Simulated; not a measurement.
All numbers below come from DFT PBE, scalar-relativistic, plane waves, PAW. Settings: cutoff 420 eV, Γ-centred meshes spaced at most about 0.3 Å⁻¹, and about 0.25 Å⁻¹ or finer for metals (2π included), Gaussian smearing. No spin polarisation.

Each guess is relaxed in cell and atoms at zero pressure, on a coarse mesh first where it starts far from rest and then on a converged one. The steps can't lower the symmetry of the start, but it can rise. Energies are static (0 K, no zero-point motion).

Two unrelaxed guesses for Sc2GaP3:

A.

```cif
data_structure
_symmetry_space_group_name_H-M 'P-6m2'
_symmetry_Int_Tables_number 187
_cell_length_a 4.2197
_cell_length_b 4.2197
_cell_length_c 8.2887
_cell_angle_alpha 90.000
_cell_angle_beta 90.000
_cell_angle_gamma 120.000
_cell_volume 127.81
loop_
_atom_site_label
_atom_site_type_symbol
_atom_site_symmetry_multiplicity
_atom_site_Wyckoff_symbol
_atom_site_fract_x
_atom_site_fract_y
_atom_site_fract_z
_atom_site_occupancy
Sc1 Sc 2 h 0.33333 0.66667 0.24782 1
Ga1 Ga 1 e 0.66667 0.33333 0.00000 1
P1 P 1 f 0.66667 0.33333 0.50000 1
P2 P 1 a 0.00000 0.00000 0.00000 1
P3 P 1 b 0.00000 0.00000 0.50000 1
```

B.

```cif
data_structure
_symmetry_space_group_name_H-M 'P6/mmm'
_symmetry_Int_Tables_number 191
_cell_length_a 4.4681
_cell_length_b 4.4681
_cell_length_c 7.0856
_cell_angle_alpha 90.000
_cell_angle_beta 90.000
_cell_angle_gamma 120.000
_cell_volume 122.51
loop_
_atom_site_label
_atom_site_type_symbol
_atom_site_symmetry_multiplicity
_atom_site_Wyckoff_symbol
_atom_site_fract_x
_atom_site_fract_y
_atom_site_fract_z
_atom_site_occupancy
Sc1 Sc 2 e 0.00000 0.00000 0.70784 1
Ga1 Ga 1 a 0.00000 0.00000 0.00000 1
P1 P 3 g 0.50000 0.00000 0.50000 1
```

**Question.** Which guess leads to the lower structure, and by how much?

**Answer.** A ends lower, by 0.60 eV/atom. A: P-6m2 at 21.3 Å³/atom → P-6m2 at 17.5 Å³/atom; B: P6/mmm at 20.4 Å³/atom → P6/mmm at 28.4 Å³/atom. Counting P atoms around Ga and Sc (those within 1.25 times the shortest such distance or 1.15 times the sum of covalent radii; a plus sign parts nearer from farther groups; the shortest distance is added where it is long for a bond), the end of A has Sc 9, Ga 3 and the end of B has Sc 6, Ga 12+12 from 4.9 Å. The end of A and the end of B both hold P–P nets. End of A. Conventional cell: a = 4.141 Å, c = 7.091 Å. Sc is surrounded by 6 P at 2.87 Å, 3 P at 3.09 Å, 3 Ga at 3.09 Å and 1 Sc at 3.18 Å; around Ga lie 3 P at 2.39 Å and 6 Sc at 3.09 Å; P on its first site has 3 P at 2.39 Å and 6 Sc at 2.87 Å; 2 more sites not described. End of B. Conventional cell: a = 4.776 Å, c = 8.632 Å. Around Sc lie 6 P at 2.81 Å, 1 Ga at 2.84 Å and 1 Sc at 2.95 Å; Ga is surrounded by 2 Sc at 2.84 Å; P has 4 P at 2.39 Å and 4 Sc at 2.81 Å.

Ends held by symmetry can be saddle points. Neither end is the lowest form computed: that has space group P-4m2 (No. 115) and lies 292 meV/atom below the better end. Some candidate types were left out of the draw beforehand, so a known form may be missing.
